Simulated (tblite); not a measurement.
## BiB₂P: one setting at a time in tblite

Simulated with tblite 0.8.0. This is a test of settings. The cell was built from a prototype and was relaxed with r2SCAN in plane waves (unnamed code). It may be hypothetical. All runs are without spin polarisation.

Space group P-4m2 (No. 115), tetragonal; conventional cell a = 3.501 Å, c = 5.085 Å, 15.58 Å³ an atom. Around P lie 4 B at 2.04 Å; around B lie 2 P at 2.04 Å and 2 Bi at 2.31 Å; around Bi lie 4 B at 2.31 Å and 4 Bi at 3.50 Å.

The base run uses GFN1-xTB on a cluster of 72 atoms.

```python
import json
from ase import Atoms
from ase.build import make_supercell
from ase.units import Bohr, GPa, Hartree
from tblite.interface import Calculator

atoms = Atoms(['P', 'B', 'Bi', 'B'],
              cell=[[3.50085106, 0.0, 0.0], [0.0, 3.50085106, 0.0], [0.0, 0.0, 5.08496398]],
              scaled_positions=[[0.0, 0.0, 0.0], [0.0, 0.5, 0.79535229], [0.5, 0.5, 0.5], [0.5, 0.0, 0.20464771]],
              pbc=True)
cluster = make_supercell(atoms, [[3, 0, 0], [0, 3, 0], [0, 0, 2]])
calc = Calculator('GFN1-xTB', cluster.numbers, cluster.positions / Bohr, lattice=cluster.cell[:] / Bohr, periodic=cluster.pbc)
calc.set('temperature', 0.02 / Hartree)
calc.set('max-iter', 150)
res = calc.singlepoint()
levels = res.get('orbital-energies') * Hartree
nv = round(res.get('orbital-occupations').sum() / 2)
cells = len(cluster) // len(atoms)
out = {'energy_per_cell': res.get('energy') * Hartree / cells, 'homo': levels[nv - 1], 'lumo': levels[nv],
       'stress': (-res.get('virial') * Hartree / cluster.get_volume() / GPa).tolist(), 'charges': res.get('charges')[:len(atoms)].tolist(), 'electrons': 2 * nv / cells}
json.dump(out, open('results.json', 'w'))
for key, value in out.items():
    print(key, value)
```

Command: `python run.py`. It took 1.7 s on 1 thread of Arm Neoverse V2, on a shared host, peak memory 0.11 GiB.

It converged with a gap of 0.44 eV and a pressure of -1.79 GPa (positive in compression). xTB was fitted to molecules, so gaps, charges and pressures of solids can be far off.

Each further run moved one setting: accuracy (scale of the thresholds); temperature (electronic temperature in eV); mixer-damping (damping of the charge mixer); max-iter (limit on cycles); cluster (size of the cluster in conventional cells). Changes are from the base run, which isn't itself converged in every setting; energies of another Hamiltonian, functional, basis or charge aren't compared, and those at a high electronic temperature are mostly its entropy term.

| setting | how it ended | gap change (eV) | energy change (meV/atom) | pressure change (GPa) | time (s) |
| --- | --- | --- | --- | --- | --- |
| accuracy = 0.01 | converged | 0.00 | 0.0 | 0.00 | 1.8 |
| temperature = 0.1 | converged | 0.00 | -0.9 | 0.48 | 1.7 |
| mixer-damping = 0.1 | converged | 0.00 | 0.0 | 0.00 | 1.7 |
| max-iter = 2 (poor on purpose) | not converged | – | – | – | 1.4 |
| cluster = 1x1x1 (poor on purpose) | converged | 0.15 | 4004.5 | 29.06 | 0.53 |

accuracy = 0.01 changes nothing that matters here. mixer-damping = 0.1 changes nothing that matters here. With max-iter = 2 the cycle ended unconverged.

The end of the log, shortened, for max-iter = 2:

```
------------------------------------------------------------
  cycle        total energy    energy error   density error
------------------------------------------------------------
      1     -136.7733070618  -1.3692657E+02   8.5046638E-01
      2     -137.7494358757  -9.7612881E-01   4.2921848E-01
------------------------------------------------------------
 total:                                   0.960 sec
tblite.exceptions.TBLiteRuntimeError: SCF not converged in 2 cycles
```

Spin-orbit coupling is left out; in compounds of Pb, Bi, Tl or Hg it can lower a gap by up to about 1 eV, split its edges or invert the bands.
